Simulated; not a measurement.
Level of theory: DFT PBE, scalar-relativistic, plane waves, PAW. Each cell gets a short relaxation within its symmetry: 420 eV, a coarse mesh through Γ, smearing of 0.2 eV, at most 16 steps to 0.08 eV/Å and 0.8 GPa. No spin polarisation. Energies are free energies per atom, good to about 0.1 eV/atom between metallic cells, end volumes are rough, and groups of ends are read at 0.1 Å.

Two unrelaxed guesses for TaF:

A.

```yaml
crystal:
  lattice:
    - [2.87019, 0.00000, 0.00000]
    - [0.00000, 2.87019, 0.00000]
    - [0.00000, 0.00000, 4.07194]
  atoms:
    - { symbol: Ta, position: [0.50000, 0.50000, 0.02438] }
    - { symbol: F, position: [0.50000, 0.50000, 0.66011] }
```

B.

```yaml
crystal:
  lattice:
    - [2.99553, 0.00000, 0.00000]
    - [-1.49777, 2.59421, 0.00000]
    - [0.00000, 0.00000, 14.58826]
  atoms:
    - { symbol: Ta, position: [0.00000, 0.00000, 0.00157] }
    - { symbol: Ta, position: [0.33333, 0.66667, 0.50253] }
    - { symbol: Ta, position: [0.00000, 0.00000, 0.33036] }
    - { symbol: F, position: [0.33333, 0.66667, 0.83063] }
    - { symbol: F, position: [0.00000, 0.00000, 0.66813] }
    - { symbol: F, position: [0.33333, 0.66667, 0.16678] }
```

**Question.** Does the order of the two change on relaxation?

**Answer.** As given, B is lower by 1.53 eV/atom. Relaxed, B is lower by 0.33 eV/atom, so the order holds. A goes from P4mm at 16.8 Å³/atom to P4/mmm at 16.0 Å³/atom and gains 2.54 eV/atom. B goes from P3m1 at 18.9 Å³/atom to P3m1 at 17.9 Å³/atom and gains 1.35 eV/atom. The closest pair in A goes from Ta–F at 1.48 Å to Ta–F at 2.06 Å. The closest pair in B goes from F–F at 2.93 Å to Ta–F at 2.21 Å. At the end: counting F atoms around Ta (those within 1.25 times the shortest such distance or 1.15 times the sum of covalent radii), A has Ta 2 and B has Ta 3. The lowest end among all the guesses of this search lies 0.28 eV/atom under the better of the two.

No dispersion correction is applied, so the spacing and binding between layers, chains or molecules are poorly described (P3m1), and this can change margins and order among such cells. Spin–orbit coupling, which can matter for Ta, is left out.

Timing: of two of the runs behind this (PBE cell relaxation; inputs of 2 to 6 atoms), the shorter took 12 s of wall time and the longer 76 s, on one thread of Arm Neoverse V2. Launch command: `dft run input.yaml --threads 1 --pin off --max-ram 2560MiB --backend cpu --events-out ev --progress --plain --runs-dir out`. The hosts were shared, so the times are rough. The program was a development build.
